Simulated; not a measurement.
Computed with DFT PBE, scalar-relativistic, plane waves, PAW. Settings: cutoff 420 eV, Γ-centred meshes spaced at most about 0.3 Å⁻¹, and about 0.25 Å⁻¹ or finer for metals (2π included), Gaussian smearing. No spin polarisation.

Formation energies are uncorrected and refer to the elements' standard structures at the same level (O₂ as a molecule).

These are static total energies at zero pressure. The comparison covers the computed candidates alone. Kohn–Sham gaps at this level usually fall short of measured ones. The reference form of S is held partly by dispersion forces, which this level lacks.

A search for Cd3SO2 gave 6 distinct relaxed structures. Coordination counts O or S atoms around Cd (for each partner element, those within 1.25 times its shortest distance or 1.15 times the sum of covalent radii, where it is the nearest in units of that sum or under 1.3; a slash parts the counts of unlike sites). Cells relaxed within their symmetry can be saddle points.

Question: What is the best candidate for Cd3SO2?

Answer: The one with S and O ordered on wurtzite sites, space group Cmc2_1 (No. 36), reached from: a cell proposed by chemical analogy. It has a = 11.541 Å, b = 6.600 Å, c = 6.116 Å, 19.4 Å³/atom, a gap of 0.27 eV on the mesh. Cd on a site of symmetry 1 is surrounded by 3 O at 2.22–2.23 Å and 1 S at 2.56 Å; Cd on a site of symmetry m is surrounded by 2 O at 2.22 Å and 2 S at 2.57–2.58 Å; S has 4 Cd at 2.56–2.58 Å; around O lie 4 Cd at 2.22–2.23 Å. Its energy over the elements is −0.877 eV/atom. It lies below the elements, which doesn't yet make it stable against other compounds or structures. An observed structure of this formula, if there is one, may be missing.

Space group Cmc2_1 (No. 36). a = 11.541 Å, b = 6.600 Å, c = 6.116 Å, α = 90.00°, β = 90.00°, γ = 90.00°
| atom | site | symmetry | x | y | z |
| --- | --- | --- | --- | --- | --- |
| Cd | 8b | 1 | 0.6852 | 0.8529 | 0.3605 |
| Cd | 4a | m.. | 0.0000 | 0.2021 | 0.9189 |
| S | 4a | m.. | 0.0000 | 0.1812 | 0.4971 |
| O | 8b | 1 | 0.6722 | 0.8351 | 0.9965 |

Question: How much higher is the Pm structure with 17.8 Å³/atom and coordination Cd 4/5 (reached from: Fe2AsS3 type (Pm))?

Answer: 91 meV/atom. It has no gap on its mesh.

Question: How much higher is the Imm2 structure with 19.4 Å³/atom and coordination Cd 4 (reached from: a cell proposed by chemical analogy)?

Answer: 22 meV/atom. It has no gap on its mesh.
